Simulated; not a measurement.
Cd$_{3}$HgO$_{4}$: computed properties

Level of theory: DFT PBE, scalar-relativistic, plane waves, PAW.

Cutoff 420 eV; k points 12×12×12 on the computed 8-atom cell (Γ-centred); Gaussian smearing, width 0.10 eV; no spin polarisation.

The structure is relaxed at this level of theory with its symmetry kept, and needn't be the ground state of this composition.

Space group I4/mmm (No. 139), tetragonal, a = 4.775 Å, c = 9.761 Å. Around Cd on a site of symmetry -4m2 lie 6 O at 2.39–2.44 Å; around Cd on a site of symmetry 4/mmm lie 6 O at 2.34–2.39 Å; Hg is surrounded by 4 O at 2.39 Å and 2 O at 2.54 Å; O on a site of symmetry mmm has 2 Hg at 2.39 Å and 4 Cd at 2.39–2.44 Å; O on a site of symmetry 4mm is surrounded by 5 Cd at 2.34–2.39 Å and 1 Hg at 2.54 Å.

* Volume per atom: 13.91 Å³
* Formation energy from the elements' standard states (uncorrected): -0.787 eV/atom
* Kohn–Sham band gap: none (metal)
* Density of states at the Fermi level: 0.6 states/eV per cell
* Orbital (Löwdin) character within 0.5 eV of the Fermi level: O 2p 75 %, Hg 5d 12 %
* Bader charge by site (e): Cd (2 in the cell) 1.18, Cd (1 in the cell) 1.18, Hg (1 in the cell) 0.88, O (2 in the cell) -1.07, O (2 in the cell) -1.14

Spin-orbit coupling is left out, which matters for the bands of heavy elements.

The cell was found from a structure generator's guess, not taken from experiment. Löwdin shares on free-atom orbitals overweight diffuse shells.

Wall times with 8 atoms in the input, where recorded: PBE cell relaxation, 37 s; PBE single point, 72 s. They ran on 4 threads of Arm Neoverse V2. Launch command: `dft run input.yaml --threads 4 --pin off --max-ram 8192MiB --backend cpu --events-out ev --progress --plain --runs-dir out`. Each time covers all that its run computed. The hosts were shared, so the times are rough. The program was a development build.
